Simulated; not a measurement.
CrF2:

```
Cr F
1.0
     3.03648    0.00000    0.00000
    -1.51824    2.62967    0.00000
     0.00000    0.00000    4.89848
Cr F
1 2
Cartesian
  0.0000 0.0000 0.0000
  0.0000 1.7531 1.2344
  1.5182 0.8766 3.6641
```

Measurements of this composition are mostly on another form, of space group No. 14.

Base run:

| Property | Result |
| --- | --- |
| Program | unnamed code |
| Functional | r2SCAN |
| Potentials or basis | built-in PAW |
| Cutoff | 500 eV (not typed: the program's choice for these potentials) |
| k mesh | 7 × 7 × 5 |
| Occupations | fermi-dirac, width 0.05 eV |
| Spin | collinear spin, ferromagnetic start |
| Starting moments | [3.0, 0.0, 0.0] μB |

Its results: band gap on the k mesh 0.25 eV, indirect (least direct gap 0.37 eV); pressure -2.0 GPa; net moment 4.00 μB per cell; site moments Cr +3.29; F +0.06 μB; largest force 1.676 eV/Å.

Q: The run is repeated on the same cell with these changes: functional from r2SCAN to revPBE; cutoff from 500 eV (not typed: the program's choice for these potentials) to 420 eV (not typed: the program's choice for these potentials). What comes out?

A: Band gap on the k mesh none (metal or under the smearing width); pressure 4.4 GPa; net moment 4.00 μB per cell; site moments Cr +3.25; F +0.05 μB; largest force 0.925 eV/Å.

r2SCAN gives the wider gap, since meta-GGAs in the generalised Kohn-Sham scheme recover part of the derivative discontinuity.

Caveats: a cell with one magnetic atom can't hold antiferromagnetic order, which such compounds often take; the PAW data sets come from PBE, with cores solved anew for the run's functional, which leaves a small shift of forces and pressure; the magnetic or orbital state may not be the lowest (some runs); forces of over 1 eV/Å show positions far from the minimum, so gaps and moduli don't describe the material at rest (some runs); semilocal functionals often make such compounds metallic where correlation or magnetic order opens a gap, which also shifts bond lengths (some runs).

Wall times with 3 atoms in the input: revPBE band structure, 5 s; r2SCAN band structure, 39 s. They ran on 2 threads of Arm Neoverse V2. Launch command: `dft run input.yaml --threads 2 --pin off --max-ram 5632MiB --backend cpu --events-out ev --progress --plain --runs-dir out`. This isn't a like-for-like benchmark. The hosts were shared, so the times are rough. The program was a development build.
